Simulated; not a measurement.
Method: DFT PBE, scalar-relativistic, plane waves, PAW. All cells share a 420 eV cutoff and Γ-centred k meshes spaced at most about 0.3 Å⁻¹ (about 0.25 or finer for metals, 2π included). Spin is collinear in cells that carry moments; the others ran without spin or lost their moments.

Each guess is relaxed in cell and atoms at zero pressure, on a coarse mesh first where it starts far from rest and then on a converged one. The steps can't lower the symmetry of the start, but it can rise. Energies are static (0 K, no zero-point motion).

Two unrelaxed guesses for YAlC4N4:

Guess 1.

```yaml
crystal:
  lattice:
    - [6.04890, 0.00000, 0.00000]
    - [0.00000, 6.04890, 0.00000]
    - [0.00000, 0.00000, 6.04890]
  atoms:
    - { symbol: Y, position: [0.00000, 0.00000, 0.00000] }
    - { symbol: Al, position: [0.50000, 0.50000, 0.50000] }
    - { symbol: C, position: [0.20101, 0.20101, 0.20101] }
    - { symbol: C, position: [0.20101, 0.79899, 0.79899] }
    - { symbol: C, position: [0.79899, 0.20101, 0.79899] }
    - { symbol: C, position: [0.79899, 0.79899, 0.20101] }
    - { symbol: N, position: [0.31268, 0.31268, 0.31268] }
    - { symbol: N, position: [0.31268, 0.68732, 0.68732] }
    - { symbol: N, position: [0.68732, 0.31268, 0.68732] }
    - { symbol: N, position: [0.68732, 0.68732, 0.31268] }
```

Guess 2.

```yaml
crystal:
  lattice:
    - [7.43169, 0.00000, 0.00000]
    - [0.00000, 7.43169, 0.00000]
    - [0.00000, 0.00000, 4.01233]
  atoms:
    - { symbol: Y, position: [0.50000, 0.50000, 0.00000] }
    - { symbol: Al, position: [0.00000, 0.00000, 0.00000] }
    - { symbol: C, position: [0.17840, 0.82160, 0.00000] }
    - { symbol: C, position: [0.82160, 0.17840, 0.00000] }
    - { symbol: C, position: [0.17840, 0.17840, 0.00000] }
    - { symbol: C, position: [0.82160, 0.82160, 0.00000] }
    - { symbol: N, position: [0.28972, 0.71028, 0.00000] }
    - { symbol: N, position: [0.71028, 0.28972, 0.00000] }
    - { symbol: N, position: [0.28972, 0.28972, 0.00000] }
    - { symbol: N, position: [0.71028, 0.71028, 0.00000] }
```

Question: Which guess leads to the lower structure, and by how much?

Answer: Guess 2 ends lower, by 42 meV/atom. Guess 1: P-43m at 22.1 Å³/atom → P-43m at 24.6 Å³/atom; Guess 2: P4/mmm at 22.2 Å³/atom → P4/mmm at 21.9 Å³/atom. The shortest distance is 1.19 Å (C–N) in the end of guess 1 and 1.17 Å (C–N) in the end of guess 2. End of guess 1. Conventional cell: a = 6.266 Å. Around Y lie 4 C at 2.40 Å; Al has 4 N at 1.84 Å; C has 1 N at 1.19 Å and 1 Y at 2.40 Å; around N lie 1 C at 1.19 Å and 1 Al at 1.84 Å. End of guess 2. Conventional cell: a = 7.816 Å, c = 3.589 Å. Y is surrounded by 4 N at 2.35 Å; around Al lie 4 C at 2.01 Å; C has 1 N at 1.17 Å and 1 Al at 2.01 Å; N has 1 C at 1.17 Å and 1 Y at 2.35 Å.

Ends held by symmetry can be saddle points. Neither end is the lowest form computed: that has space group Cm (No. 8) and lies 50 meV/atom below the better end. Even the lowest of the cells shown lies +0.06 eV/atom against the elements. The magnetic state reached may not be the lowest. Some types were kept out of the candidates beforehand, so the set may lack a known form.
